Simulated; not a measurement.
## What settings do to one calculation: La started on a Zn site next to La started on a Zn site in chalcopyrite ZnGeAs2, 16 atoms, charge +2

unnamed code (PAW, plane waves), atoms fixed. The base input:

```yaml
crystal:
  lattice:
    - [5.654676, -0.000575, -0.000130]
    - [-0.000575, 5.654676, -0.000130]
    - [-0.000255, -0.000255, 11.184357]
  atoms:
    - { symbol: Zn, position: [0.002590, 0.994393, 0.999839] }
    - { symbol: Zn, position: [0.487551, 0.000735, 0.751466] }
    - { symbol: La, position: [0.993482, 0.488851, 0.247821] }
    - { symbol: La, position: [0.506238, 0.480010, 0.497428] }
    - { symbol: Ge, position: [0.984874, 0.007071, 0.496545] }
    - { symbol: Ge, position: [0.500164, 0.993926, 0.241035] }
    - { symbol: Ge, position: [0.489096, 0.504609, 0.006303] }
    - { symbol: Ge, position: [0.004789, 0.497242, 0.753311] }
    - { symbol: As, position: [0.260565, 0.250797, 0.124454] }
    - { symbol: As, position: [0.248359, 0.245381, 0.629004] }
    - { symbol: As, position: [0.750211, 0.758132, 0.124805] }
    - { symbol: As, position: [0.751187, 0.247277, 0.376834] }
    - { symbol: As, position: [0.241105, 0.761614, 0.368776] }
    - { symbol: As, position: [0.742199, 0.737616, 0.619401] }
    - { symbol: As, position: [0.259844, 0.752842, 0.879580] }
    - { symbol: As, position: [0.743155, 0.247709, 0.869683] }
kpoints:
  mp_grid: { grid: [2, 2, 2], shift: [0.5, 0.5, 0.5] }
hamiltonian:
  xc: pbesol
total_charge: 2
scf:
  occupations: { method: fermi_dirac, width: 0.01 }
output:
  forces: true
  eigenvalues: true
  populations: true
  charged_corrections: { epsilon: 14 }
```

Command:

```sh
dft run in.yaml --threads 7 --pin off --max-ram 13300MiB --runs-dir r --events-out ev --progress --plain
```

It converged in 11 iterations and 5.1 s of wall time on 7 threads of a Neoverse-V2 processor, on a host shared with other runs; peak host memory 1.4 GiB; largest force component 7.45 eV/Å. The cutoff was the default, 420 eV. The base isn't a converged reference: it has few k points, and its atoms are unrelaxed. Each run below changes the keys shown and caps the iterations.

| run | changed | ending | iterations | free energy less the base (meV per atom) | rms change of forces (eV/Å) | change of pressure (GPa) | wall time (s, shared host) |
| --- | --- | --- | --- | --- | --- | --- | --- |
| 1 | mixing algorithm anderson, max_iter 90, total_charge 8 | converged | 19 | other zero | 0.435 | – | 6.4 CPU |
| 2 | width 1.0 eV, xc_grid 2 (2 is the default), dispersion d3bjatm, max_iter 50 | converged | 11 | other zero | 0.488 | – | 6.4 CPU |
| 3 | dispersion d4, max_iter 80 | converged | 11 | other zero | 0.003 | – | 4.6 CPU |
| 4 | mixing algorithm broyden, occupations tetrahedron, max_iter 60 | converged | 13 | 0.0 | 0.000 | – | 4.9 CPU |
| 5 | occupations methfessel_paxton, max_iter 100 | converged | 11 | 0.0 | 0.000 | – | 4.5 CPU |
| 6 | ecutrho_ratio 2, width 1.0 eV, max_iter 90 | converged | 11 | -670.8 | 0.483 | – | 6.1 CPU |

«Other zero»: another functional, charge or dispersion term moves the zero of energy, so the difference says nothing of accuracy.

Problem. Which changes leave the result alone, and which of the same physical model moves the forces most?

Solution. The forces move by under 0.002 eV/Å in runs 4, 5. Run 6 (ecutrho_ratio 2, width 1.0 eV, max_iter 90) moves them most among the runs with the same functional, charge and dispersion term, by 0.483 eV/Å.
